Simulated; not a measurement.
Theory: DFT PBE, scalar-relativistic, plane waves, PAW. Cutoff 420 eV, Γ-centred meshes of about 0.25 Å⁻¹ or finer for metals and 0.3 Å⁻¹ for insulators (2π included), Gaussian smearing. No spin polarisation.

All energies are static (0 K, no zero-point motion).

Two relaxed structures of Cd₂SbO₂:

A.

```cif
data_structure
_symmetry_space_group_name_H-M 'Cmmm'
_symmetry_Int_Tables_number 65
_cell_length_a 3.0738
_cell_length_b 17.8475
_cell_length_c 3.1509
_cell_angle_alpha 90.000
_cell_angle_beta 90.000
_cell_angle_gamma 90.000
_cell_volume 172.86
loop_
_atom_site_label
_atom_site_type_symbol
_atom_site_symmetry_multiplicity
_atom_site_Wyckoff_symbol
_atom_site_fract_x
_atom_site_fract_y
_atom_site_fract_z
_atom_site_occupancy
Cd1 Cd 4 j 0.00000 0.67610 0.50000 1
Sb1 Sb 2 a 0.00000 0.00000 0.00000 1
O1 O 4 i 0.00000 0.87592 0.00000 1
```

B.

```cif
data_structure
_symmetry_space_group_name_H-M 'P4mm'
_symmetry_Int_Tables_number 99
_cell_length_a 3.1704
_cell_length_b 3.1704
_cell_length_c 8.9593
_cell_angle_alpha 90.000
_cell_angle_beta 90.000
_cell_angle_gamma 90.000
_cell_volume 90.05
loop_
_atom_site_label
_atom_site_type_symbol
_atom_site_symmetry_multiplicity
_atom_site_Wyckoff_symbol
_atom_site_fract_x
_atom_site_fract_y
_atom_site_fract_z
_atom_site_occupancy
Cd1 Cd 1 b 0.50000 0.50000 0.33151 1
Cd2 Cd 1 a 0.00000 0.00000 0.65841 1
Sb1 Sb 1 a 0.00000 0.00000 0.00310 1
O1 O 1 a 0.00000 0.00000 0.24891 1
O2 O 1 b 0.50000 0.50000 0.57806 1
```

Task: Which would you expect to be lower, and how large is the difference?

Result: They are level within the accuracy (6 meV/atom apart, with B the lower in these runs). A has space group Cmmm (No. 65), 17.3 Å³/atom and no gap on its mesh; B has space group P4mm (No. 99), 18.0 Å³/atom and no gap. Counting O atoms around Cd and Sb (those within 1.25 times the shortest such distance or 1.15 times the sum of covalent radii; a slash parts the counts of unlike sites), A has Cd 4, Sb 2 and B has Cd 4/5, Sb 1. In A, Cd has 4 O at 2.39 Å; around Sb lie 2 O at 2.21 Å; O is surrounded by 1 Sb at 2.21 Å and 4 Cd at 2.39 Å. In B, Cd on its first site has 1 O at 2.21 Å and 4 O at 2.36 Å; around Sb lie 1 O at 2.20 Å and 1 Cd at 3.09 Å; O on its first site is surrounded by 1 Sb at 2.20 Å and 4 Cd at 2.36 Å; 2 more sites not described. Both come from trial cells of a structure search, whose lowest cell (Pm, 18.4 Å³/atom) lies 22 meV/atom below the lower of the two.

For metals, differences of a few meV/atom aren't resolved. These runs have no spin–orbit coupling, which can matter for Sb. In Cmmm, P4mm an odd number of electrons in the primitive cell allows no gap without spin; a larger cell or a magnetic state could open one. B has imaginary phonons (to 177i cm⁻¹), so it is a saddle point at this level. A kick in its own cell came back all the same. Other cells relaxed within their symmetry can be saddle points. Some types were kept out of the candidates beforehand, so the set may lack a known form.

Wall times, where recorded: PBE cell relaxation (3 runs, 5 to 10 atoms), 71 to 85 s each on 1 to 4 threads; PBE phonon run, 3.8 min on 3 threads. They ran on Intel Xeon 6975P-C (Granite Rapids). Launch command of the longest: `dft run input.yaml --threads 3 --pin off --max-ram 7680MiB --backend cpu --events-out ev --progress --plain --runs-dir out`. The times give a sense of scale, and aren't a controlled comparison. The hosts were shared, so the times are rough. The program was a development build.
